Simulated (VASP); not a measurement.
# Cr (Fmmm) in VASP: notebook, part 2 of 2

VASP 6.6.1. The steps go on from the part before.

## (4) Single point, r2SCAN

This run uses another cell than the first one: it holds 4 atoms, not 2.

POSCAR reads:

```
Cr
1.0
    1.9632256951     -4.3367372682      0.0000000000
    1.9632256951      4.3367372682      0.0000000000
    0.0000000000      0.0000000000      2.7689040469
Cr
4
Direct
    0.1308788568      0.8691211432     -0.0001310988
    0.6308788568      0.3691211432      0.5001310988
    0.8691211432      0.1308788568      1.0001310988
    0.3691211432      0.6308788568      0.4998689012
```

INCAR.step1 reads:

```
SYSTEM = Cr
PREC = Accurate ; ENCUT = 520
ISMEAR = 0 ; SIGMA = 0.1
LREAL = .FALSE. ; LASPH = .TRUE.
NELM = 60 ; NBANDS = 32
GGA = PE ; ALGO = Normal
EDIFF = 1E-4 ; LWAVE = .TRUE.
LCHARG = .FALSE.
```

INCAR.step2 reads:

```
SYSTEM = Cr
PREC = Accurate ; ENCUT = 520
EDIFF = 1E-6 ; ISMEAR = 0
SIGMA = 0.1 ; LREAL = .FALSE.
LASPH = .TRUE. ; NELM = 60
ALGO = Normal ; ISIF = 2
LWAVE = .FALSE. ; LCHARG = .FALSE.
METAGGA = R2SCAN ; LMIXTAU = .TRUE.
NBANDS = 32 ; ISTART = 1
```

KPOINTS reads:

```
Automatic mesh
0
G
  6 6 4
  0 0 0
```

Potentials or basis: VASP PAW PBE potentials, release 64 (Cr_pv).

Started as:

```
cat potpaw_PBE.64/Cr_pv/POTCAR > POTCAR
cp INCAR.step1 INCAR
mpirun -np 1 vasp_std > vasp.out
cp INCAR.step2 INCAR
mpirun -np 1 vasp_std > vasp.out
```

OUTCAR:

```text
SYSTEM = Cr
   PREC = Accurate
   ENCUT = 520
   EDIFF = 1E-6
   ISMEAR = 0
   LREAL = .FALSE.
   LASPH = .TRUE.
   NELM = 60
   ISIF = 2
   METAGGA = R2SCAN
   ISTART = 1

 ion  position               nearest neighbor table
   1  0.131  0.869  1.000-   3 2.27   2 2.40   2 2.40   2 2.40   2 2.40   4 2.49   4 2.49   3 2.85
                             3 2.85
   2  0.631  0.369  0.500-   4 2.27   1 2.40   1 2.40   1 2.40   1 2.40   3 2.49   3 2.49   4 2.85
                             4 2.85
   3  0.869  0.131  0.000-   1 2.27   4 2.40   4 2.40   4 2.40   4 2.40   2 2.49   2 2.49   1 2.85
                             1 2.85
   4  0.369  0.631  0.500-   2 2.27   3 2.40   3 2.40   3 2.40   3 2.40   1 2.49   1 2.49   2 2.85
                             2 2.85

  LATTYP: Found a base centered orthorhombic cell.
 ALAT       =     3.9264513902
 B/A-ratio  =     2.2089855889
 C/A-ratio  =     0.7051924936

  Lattice vectors:

 A1 = (   1.9632256951,  -4.3367372682,   0.0000000000)
 A2 = (   1.9632256951,   4.3367372682,   0.0000000000)
 A3 = (   0.0000000000,   0.0000000000,   2.7689040469)

Analysis of symmetry for initial positions (statically):
=====================================================================
 Subroutine PRICEL returns:
 Original cell was already a primitive cell.

 Routine SETGRP: Setting up the symmetry group for a
 base centered orthorhombic supercell.

 Subroutine GETGRP returns: Found  8 space group operations
 (whereof  4 operations were pure point group operations)
 out of a pool of  8 trial point group operations.

The static configuration has the point symmetry C_2h.
 The point group associated with its full space group is D_2h.

Analysis of symmetry for dynamics (positions and initial velocities):
=====================================================================
 Subroutine PRICEL returns:
 Original cell was already a primitive cell.

 Routine SETGRP: Setting up the symmetry group for a
 base centered orthorhombic supercell.

 Subroutine GETGRP returns: Found  8 space group operations
[... 130 lines left out ...]
  Fermi-wavevector in a.u.,A,eV,Ry     =   1.646891  3.112173 36.902396  2.712250
  Thomas-Fermi vector in A             =   2.736442
   LORBIT       =      0    0 simple, 1 ext, 2 COOP (PROOUT), +10 PAW based schemes
   METAGGA = R2SCAN    functional components
   LHFCALC =     F    Hartree Fock is set to
   AEXX    =    0.0000 exact exchange contribution
   IVDW    =     0    specifies the selected vdW correction
   LEPSILON=     F    determine dielectric tensor
   LRPA    =     F    only Hartree local field effects (RPA)
 non-spin polarized calculation
 Gauss-broadening in eV      SIGMA  =   0.10
  energy-cutoff  :      520.00
  volume of cell :       47.15
 maximum number of plane-waves:      1288
   NGX = 17   NGY = 17   NGZ = 11

 number of electron      47.9999996 magnetization

 Free energy of the ion-electron system (eV)
  ---------------------------------------------------
  ext. energy  EPLUGINS =         0.00000000
  ---------------------------------------------------
  free energy    TOTEN  =       -57.13098834 eV

  energy without entropy =      -57.11407995  energy(sigma->0) =      -57.12253415

 E-fermi :  10.6795     XC(G=0): -14.7564

 val. band max:       10.6686467139   @ k =   0.1667   0.1667   0.0000
 cond. band min:      10.7095840679   @ k =   0.5000   0.1667   0.0000
 fundamental gap:      0.0409373540
 Fermi energy:        10.6795138725

 k-point     1 :       0.0000    0.0000    0.0000
  band No.  band energies     occupation
      1     -34.5717      2.00000
      2     -34.4282      2.00000
      3     -34.3870      2.00000
      4     -34.1078      2.00000
      5     -33.9666      2.00000
      6     -33.8777      2.00000
[... 829 lines left out ...]
     31      12.4041      0.00000
     32      13.1155      0.00000

 [... further k-points ...]

------------------------ aborting loop because EDIFF is reached ----------------------------------------

  FORCE on cell =-STRESS in cart. coord.  units (eV):
  Direction    XX          YY          ZZ          XY          YZ          ZX
  --------------------------------------------------------------------------------------
  -------------------------------------------------------------------------------------
  Total        0.1837992      0.4441293      0.2875531      0.0000000      0.0000000      0.0000000
  in kB        6.2457275     15.0920694      9.7714142      0.0000000      0.0000000      0.0000000
  external PRESSURE =      10.3697370 kB  Pullay stress =       0.0000000 kB

 VOLUME and BASIS-vectors are now :
 -----------------------------------------------------------------------------
  energy-cutoff  :      520.00
  volume of cell :       47.15
      direct lattice vectors                 reciprocal lattice vectors
     1.963225695 -4.336737268  0.000000000     0.254682893 -0.115294049  0.000000000
     1.963225695  4.336737268  0.000000000     0.254682893  0.115294049  0.000000000
     0.000000000  0.000000000  2.768904047     0.000000000  0.000000000  0.361153721

 POSITION                                       TOTAL-FORCE (eV/Angst)
 -----------------------------------------------------------------------------------
      1.96323      3.20156      2.76854         0.000000     -0.022559      0.000832
      1.96323     -1.13517      1.38482         0.000000     -0.022559     -0.000832
      1.96323     -3.20156      0.00036         0.000000      0.022559     -0.000832
      1.96323      1.13517      1.38409         0.000000      0.022559      0.000832
 -----------------------------------------------------------------------------------
    total drift:                                0.000000     -0.000000      0.000000

  FREE ENERGIE OF THE ION-ELECTRON SYSTEM (eV)
  ---------------------------------------------------
  free  energy   TOTEN  =       -57.1309883396 eV

  energy  without entropy=      -57.1140799535  energy(sigma->0) =      -57.12253415
```

OUTCAR.step1:

```text
SYSTEM = Cr
   PREC = Accurate
   ENCUT = 520
   ISMEAR = 0
   LREAL = .FALSE.
   LASPH = .TRUE.
   NELM = 60
[... 1076 lines left out ...]
      1.96323     -1.13517      1.38482         0.000000     -0.131488     -0.001270
      1.96323     -3.20156      0.00036         0.000000      0.131488     -0.001270
      1.96323      1.13517      1.38409         0.000000      0.131488      0.001270
 -----------------------------------------------------------------------------------
    total drift:                                0.000000     -0.000000      0.000000

  FREE ENERGIE OF THE ION-ELECTRON SYSTEM (eV)
  ---------------------------------------------------
  free  energy   TOTEN  =       -36.0982071279 eV

  energy  without entropy=      -36.0788065616  energy(sigma->0) =      -36.08850684
```

It took 1.8 min on 1 thread of Intel Xeon Platinum 8488C (Sapphire Rapids), shared host; peak memory 0.19 GiB.

What came out:

```yaml
Free_energy: -57.1310 eV
Pressure: 1.0 GPa
Largest_force: 0.023 eV/Å
Band_gap_on_the_k_mesh: none (metal or under the smearing width)
```

Forces on the atoms (eV/Å):
```
Cr   0.000 -0.023  0.001
Cr   0.000 -0.023 -0.001
Cr   0.000  0.023 -0.001
Cr   0.000  0.023  0.001
```

Levels at points of the mesh, in eV from the Fermi level:
```
           k point  band 21  band 22  band 23  band 24  band 25  band 26  band 27  band 28
(0.00, 0.00, 0.00)    -1.80    -1.72    -0.42    -0.18     1.03     1.11     1.45     1.48
(0.50, 0.00, 0.00)    -0.74    -0.74    -0.66    -0.66    -0.10    -0.10     0.31     0.31
(0.50, 0.50, 0.00)    -0.94    -0.64    -0.42    -0.05     0.22     1.25     1.29     1.40
(0.00, 0.00, 0.50)    -1.57    -1.57    -0.72    -0.72     0.69     0.69     0.84     0.84
(0.50, 0.00, 0.50)    -0.59    -0.59     0.14     0.14     0.96     0.96     1.99     1.99
(0.50, 0.50, 0.50)    -1.55    -1.55    -0.61    -0.61    -0.02    -0.02     0.83     0.83
```

Caveat: the k mesh is coarse (spacing up to 0.57 Å⁻¹), so the values aren't converged; the PAW data sets were made with another functional, which shifts forces and pressure a little; the run has no spin polarisation. Spin polarisation is off, so any magnetic state and its effect on volume and gap are missing.

## (5) Single point, r2SCAN, collinear spin, typed start

This run uses another cell than the first one: it holds 3 atoms, not 2.

POSCAR reads:

```
Cr
1.0
    4.4123933397      0.0000000000      0.0000000000
   -2.2061966698      3.8212447236      0.0000000000
    0.0000000000      0.0000000000      2.7049889604
Cr
3
Direct
    0.0000000000      0.0000000000      0.0000000000
    0.3333333333      0.6666666667      0.5000000000
    0.6666666667      0.3333333333      0.5000000000
```

INCAR.step1 reads:

```
SYSTEM = Cr
  ALGO = Normal
  EDIFF = 1E-4
  ENCUT = 520
  GGA = PE
  ISMEAR = 0
  ISPIN = 2
  LASPH = .TRUE.
  LCHARG = .FALSE.
  LMAXMIX = 4
  LREAL = .FALSE.
  LWAVE = .TRUE.
  MAGMOM = 3 3 3
  NBANDS = 29
  NELM = 150
  PREC = Accurate
  SIGMA = 0.1
```

INCAR.step2 reads:

```
SYSTEM = Cr
  ALGO = Normal
  EDIFF = 1E-6
  ENCUT = 520
  ISIF = 2
  ISMEAR = 0
  ISPIN = 2
  ISTART = 1
  LASPH = .TRUE.
  LCHARG = .FALSE.
  LMAXMIX = 4
  LMIXTAU = .TRUE.
  LORBIT = 11
  LREAL = .FALSE.
  LWAVE = .FALSE.
  MAGMOM = 3 3 3
  METAGGA = R2SCAN
  NBANDS = 29
  NELM = 150
  PREC = Accurate
  SIGMA = 0.1
```

KPOINTS reads:

```
k-points
0
G
  6 6 6
  0 0 0
```

Started as:

```
cat potpaw_PBE.64/Cr_pv/POTCAR > POTCAR
cp INCAR.step1 INCAR
mpirun -np 1 vasp_std > vasp.out
cp INCAR.step2 INCAR
mpirun -np 1 vasp_std > vasp.out
```

Wall time 8.7 min (1 thread of AMD EPYC 9R14 (Zen 4), shared host); peak memory 0.2 GiB.

Results (log left out):

- Free energy: -41.8445 eV
- Pressure: -19.7 GPa
- Band gap on the k mesh: none (metal or under the smearing width)
- Net moment: 6.41 μB per cell
- Site moments: Cr +1.29, +2.56 μB
- Valence electrons inside the program's atomic spheres: Cr 10.84, 10.90

Stress tensor (GPa, compression positive):
```
-20.07   0.00   0.00
  0.00 -20.07   0.00
  0.00   0.00 -19.10
```

Levels at points of the mesh, in eV from the Fermi level:
Spin up:
```tsv
k point	band 17	band 18	band 19	band 20	band 21	band 22	band 23	band 24	band 25	band 26
(0.00, 0.00, 0.00)	-1.39	-1.08	-1.08	-0.73	-0.73	-0.37	-0.37	0.87	0.87	1.33
(0.50, 0.00, 0.00)	-1.33	-1.18	-0.61	-0.31	0.18	0.29	0.37	0.49	0.54	0.70
(0.00, 0.00, 0.50)	-1.43	-1.24	-1.24	0.37	0.37	0.70	0.70	0.87	1.33	1.34
(0.50, 0.00, 0.50)	-1.19	-0.96	-0.78	-0.37	0.09	0.41	0.83	1.01	1.34	1.34
```
Spin down:
| k point | band 13 | band 14 | band 15 | band 16 | band 17 | band 18 |
| --- | --- | --- | --- | --- | --- | --- |
| (0.00, 0.00, 0.00) | -0.79 | -0.66 | -0.66 | 0.76 | 0.95 | 1.58 |
| (0.50, 0.00, 0.00) | -0.28 | 0.06 | 0.15 | 0.51 | 0.59 | 0.97 |
| (0.00, 0.00, 0.50) | -1.72 | -1.61 | -1.61 | 1.46 | 1.46 | 1.70 |
| (0.50, 0.00, 0.50) | -1.15 | -0.78 | -0.57 | 0.59 | 0.82 | 1.06 |

Caveat: the k mesh is coarse (spacing up to 0.39 Å⁻¹), so the values aren't converged; so large a pressure means that the cell lies far from this level's equilibrium, or that cutoff or potentials fall short; the potentials were made for another functional, which shifts forces and pressure.

## (6) Summary

```csv
task,spin,cell,k mesh,cutoff (eV),mesh quality,gap on the mesh (eV),pressure (GPa),largest force (eV/Å)
single point,off,"Fmmm, 11.8 Å³/atom",8 × 8 × 8,520,not flagged,none,0.8,0.03
relaxation of cell and atoms,off,relaxed,8 × 8 × 8,600,not flagged,none,0.2,-
single point,off,"Cmce, 11.79 Å³/atom",6 × 6 × 4,520,coarse,none,1.0,0.02
single point,"collinear, typed start","P6/mmm, 15.2 Å³/atom",6 × 6 × 6,520,coarse,none,-19.7,-
```

Alike in all rows: level r2SCAN; potentials or basis VASP PAW PBE potentials, release 64 (Cr_pv); smearing gaussian 0.1 eV.

Caveats: some runs use coarse meshes; the PAW data sets were made with another functional, which shifts forces and pressure a little (some runs); so large a pressure means that the cell lies far from this level's equilibrium, or that cutoff or potentials fall short (some runs); the potentials were made for another functional, which shifts forces and pressure (some runs).

Absolute energies hang on the potentials; compare differences alone.
